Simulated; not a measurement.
# Relaxing Be3Te

All numbers below come from DFT PBE, scalar-relativistic, plane waves, PAW. Cutoff 420 eV, Γ-centred k mesh, Gaussian smearing, no spin polarisation in the final step.

The start puts Be3Te on the Na3As structure type (P6_3/mmc, No. 194), with Te in place of As, Be in place of Na, at a guessed volume.

```yaml
crystal:
  lattice:
    - [4.39882, 0.00000, 0.00000]
    - [-2.19941, 3.80949, 0.00000]
    - [0.00000, 0.00000, 7.68485]
  atoms:
    - { symbol: Be, position: [0.00000, 0.00000, 0.25000] }
    - { symbol: Be, position: [0.00000, 0.00000, 0.75000] }
    - { symbol: Be, position: [0.33333, 0.66667, 0.58330] }
    - { symbol: Be, position: [0.66667, 0.33333, 0.08330] }
    - { symbol: Be, position: [0.33333, 0.66667, 0.91670] }
    - { symbol: Be, position: [0.66667, 0.33333, 0.41670] }
    - { symbol: Te, position: [0.33333, 0.66667, 0.25000] }
    - { symbol: Te, position: [0.66667, 0.33333, 0.75000] }
```

Cell and atoms relax at zero pressure; the relaxation can't lower the symmetry of the start. After a coarse first stage the cell is made exact in the group found at 0.06 Å.

Energies over the elements count from the elements' standard structures at the same level, with no empirical corrections.

**Question.** Which crystal results?

**Answer.** It keeps P6_3/mmc (No. 194). The result has the Na3As structure. Conventional cell: a = 4.482 Å, c = 7.162 Å. Be on Wyckoff site b (2 atoms of the primitive cell) has 3 Te at 2.59 Å and 6 Be at 2.79 Å; Be on Wyckoff site f (4 atoms of the primitive cell) is coordinated by 1 Be at 2.08 Å; around Te lie 5 Be at 2.54–2.59 Å and 6 Be at 2.79 Å.

```xyz
8
Lattice="4.4822 0.0000 0.0000 -2.2411 3.8817 0.0000 0.0000 0.0000 7.1619" Properties=species:S:1:pos:R:3 pbc="T T T"
Be    0.0000    0.0000    1.7905
Be    0.0000    0.0000    5.3714
Be    0.0000    2.5878    4.3319
Be    2.2411    1.2939    0.7509
Be    0.0000    2.5878    6.4110
Be    2.2411    1.2939    2.8301
Te    0.0000    2.5878    1.7905
Te    2.2411    1.2939    5.3714
```

**Question.** What are its volume, energy, density and gap?

**Answer.** The volume per atom is 15.58 Å³, the density is 4.12 g/cm³ and the energy over the elements is 1.07 eV/atom. The gap on the 12×12×6 mesh is 0 eV (a metal).

The final run used a 12×12×6 mesh on its 8-atom cell and 0.10 eV smearing. For metals, differences of a few meV/atom aren't resolved. Spin–orbit coupling is left out. A structure relaxed within its symmetry needn't be a true minimum.

Cost: 4 runs of about 2.8 core-minutes in all, on Arm Neoverse V2 (shared hosts).